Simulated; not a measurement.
**5 guesses for Ta4In and where they end**

Theory: DFT PBE, scalar-relativistic, plane waves, PAW. All cells share a 420 eV cutoff and Γ-centred k meshes spaced about 0.3 Å⁻¹ or finer (0.25 for metals, 2π included). No spin polarisation in the final relaxations.

Each guess was relaxed in cell and atoms at zero pressure, within the symmetry of its start. These are static total energies at zero pressure. Coordination counts all near atoms (those within 1.25 times the shortest distance at each site; a plus sign parts nearer from farther groups; a slash parts the counts of unlike sites).

```csv
guess,made from,start group,V start (Å³/atom),end group,V end (Å³/atom),coordination at the end,gap on mesh (eV),E over the lowest end (meV/atom)
1,a cell proposed by chemical analogy,I4/m,17.6,I4/m,19.1,"Ta 14, In 8+6",0,28
2,a cell proposed by chemical analogy,I4/mmm,17.6,I4/mmm,18.9,"Ta 14, In 14",0,0
3,a cell proposed by chemical analogy,Fmmm,17.6,Fmmm,18.9,"Ta 14/8+6, In 8+6",0,16
4,a cell proposed by chemical analogy,Cmme,17.6,?,?,?,?,?
5,a cell proposed by chemical analogy,R-3m,17.6,R-3m,18.9,"Ta 8+3/8+6, In 8+6",0,93
```

Guess 4 as it starts:

```cif
data_structure
_symmetry_space_group_name_H-M 'Cmme'
_symmetry_Int_Tables_number 67
_cell_length_a 3.2770
_cell_length_b 4.6340
_cell_length_c 23.1700
_cell_angle_alpha 90.000
_cell_angle_beta 90.000
_cell_angle_gamma 90.000
_cell_volume 351.85
loop_
_atom_site_label
_atom_site_type_symbol
_atom_site_symmetry_multiplicity
_atom_site_Wyckoff_symbol
_atom_site_fract_x
_atom_site_fract_y
_atom_site_fract_z
_atom_site_occupancy
Ta1 Ta 4 g 0.50000 0.25000 0.45000 1
Ta2 Ta 4 g 0.50000 0.25000 0.65000 1
Ta3 Ta 4 g 0.50000 0.75000 0.75000 1
Ta4 Ta 4 g 0.50000 0.25000 0.85000 1
In1 In 4 g 0.50000 0.75000 0.95000 1
```

**Question.** Fill in the missing row: what does this guess relax into, and where does it rank?

**Answer.** It ends in space group Cmme (No. 67), with a = 3.364 Å, b = 4.808 Å, c = 23.837 Å, 19.3 Å³/atom and no gap. It lies 38 meV/atom over the lowest end, above guess 1 and below guess 5. Counting all near atoms, this end has Ta 14/8+6, In 6+6 and the lowest (guess 2) has Ta 14, In 14.

```
Ta In
1.0
     1.68203   -2.40393    0.00000
     1.68203    2.40393    0.00000
     0.00000    0.00000   23.83706
Ta In
8 2
Cartesian
  1.6820 1.2020 10.7698
  1.6820 1.2020 15.3671
  1.6820 -1.2020 13.0673
  1.6820 -1.2020 8.4699
  1.6820 -1.2020 17.6776
  1.6820 1.2020 19.9173
  1.6820 -1.2020 3.9198
  1.6820 1.2020 6.1595
  1.6820 -1.2020 22.4078
  1.6820 1.2020 1.4292
```

The zero of energy is the elements' standard structures at the same level; no fitted shifts are applied.

**Question.** Is the lowest end bound against the elements?

**Answer.** No: its formation energy is +0.06 eV/atom. The separate elements lie lower, so it is unstable against them.

The k mesh leaves some 4 meV/atom of noise in the energy of each metallic cell. Spin–orbit coupling, which can matter for Ta, is left out. With atoms moved at random, I4/mmm, Fmmm and I4/m came back. Without a clear test, and held by symmetry: Cmme and R-3m. A lower structure may well exist outside this small set. Some candidate types were left out of the draw beforehand, so a known form may be missing.

Cost: 10 of the runs behind this (PBE cell relaxation; inputs of 5 to 10 atoms) needed 6.5 s to 2.9 min of wall time each (median 34 s), on one thread of AMD EPYC 9R45 (Zen 5). Launch command: `dft run input.yaml --threads 1 --pin off --max-ram 2560MiB --backend cpu --events-out ev --progress --plain --runs-dir out`. The hosts were shared, and the program was a development build.
